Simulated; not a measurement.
Theory: DFT PBE, scalar-relativistic, plane waves, PAW. Settings: cutoff 420 eV, Γ-centred meshes spaced at most about 0.3 Å⁻¹, and about 0.25 Å⁻¹ or finer for metals (2π included), Gaussian smearing. Collinear spin in cells that started with moments and kept them past the coarse steps, no spin elsewhere.

All energies are static (0 K, no zero-point motion). All come from trial cells, and lower structures may exist.

Question: Order these relaxed structures of Si2F3 by energy, lowest first, with the energy over the lowest of them.
1.

```
CELL_PARAMETERS angstrom
3.64489 0.00000 0.00000
-1.82245 3.15657 0.00000
0.00000 0.00000 6.96508
ATOMIC_POSITIONS crystal
Si 0.66667 0.33333 0.80611
Si 0.33333 0.66667 0.19389
F 0.66667 0.33333 0.30304
F 0.33333 0.66667 0.69696
F 0.00000 0.00000 0.00000
```

2.

```
CELL_PARAMETERS angstrom
4.43823 0.00000 0.00000
-2.21911 3.84362 0.00000
0.00000 0.00000 3.60154
ATOMIC_POSITIONS crystal
Si 0.33333 0.66667 0.50000
Si 0.66667 0.33333 0.50000
F 0.33333 0.66667 0.00000
F 0.66667 0.33333 0.00000
F 0.00000 0.00000 0.00000
```

3.

```
CELL_PARAMETERS angstrom
4.58607 0.00000 0.00000
-2.29304 3.97166 0.00000
0.00000 0.00000 5.18195
ATOMIC_POSITIONS crystal
Si 0.00000 0.00000 0.21088
Si 0.00000 0.00000 0.78912
F 0.50000 0.00000 0.00000
F 0.00000 0.50000 0.00000
F 0.50000 0.50000 0.00000
```

4.

```
CELL_PARAMETERS angstrom
4.24485 0.00000 0.00000
0.00000 4.24485 0.00000
0.00000 0.00000 4.24485
ATOMIC_POSITIONS crystal
Si 0.50000 0.50000 0.50000
Si 0.00000 0.00000 0.00000
F 0.50000 0.00000 0.00000
F 0.00000 0.50000 0.00000
F 0.00000 0.00000 0.50000
```

Answer: 2 (0 meV/atom), 1 (282 meV/atom), 4 (398 meV/atom), 3 (974 meV/atom). Forms: 2 P6/mmm, no spin; 1 P-3m1, no spin; 4 Pm-3m, moments up to 0.6 μB; 3 P6/mmm, no spin. Counting F atoms around Si (those within 1.25 times the shortest such distance or 1.15 times the sum of covalent radii, 1.27 where that leaves under three; a plus sign parts nearer from farther groups; the shortest distance is added where it exceeds 1.18 times the sum of covalent radii; a slash parts the counts of unlike sites): cell 2 has Si 2; cell 1 has Si 3+3 from 2.2 Å; cell 4 has Si 6 from 2.1 Å/12 from 3.0 Å; cell 3 has Si 6 from 2.5 Å. Cell 3 holds Si–Si pairs (shortest 2.19 Å) (bonds between like non-metal atoms; other contacts aren't counted).

Weakly bound directions are ill-defined at this level, which has no dispersion term (P-3m1, P6/mmm at 18.9 Å³/atom), and this can change margins and order among such cells. In P6/mmm at 12.3 Å³/atom, P-3m1, P6/mmm at 18.9 Å³/atom an odd number of electrons in the primitive cell allows no gap without spin; a larger cell or a magnetic state could open one. A magnetic state wasn't ruled out in cells without spin, among them P6/mmm at 18.9 Å³/atom. Another magnetic order may lie lower. Cells relaxed within their symmetry can be saddle points. Some structure types and database cells were kept out of the candidates from the start, so a known form may be missing.

Time and hardware: 4 of the runs behind this (PBE cell relaxation; inputs of 5 atoms) took 85 s to 3.8 min of wall time each, on one thread of Intel Xeon at 2.5 GHz (Skylake/Cascade Lake). Launch command: `dft run input.yaml --threads 1 --pin off --max-ram 2560MiB --backend cpu --events-out ev --progress --plain --runs-dir out`. The hosts were shared with other jobs. The program was a development build.
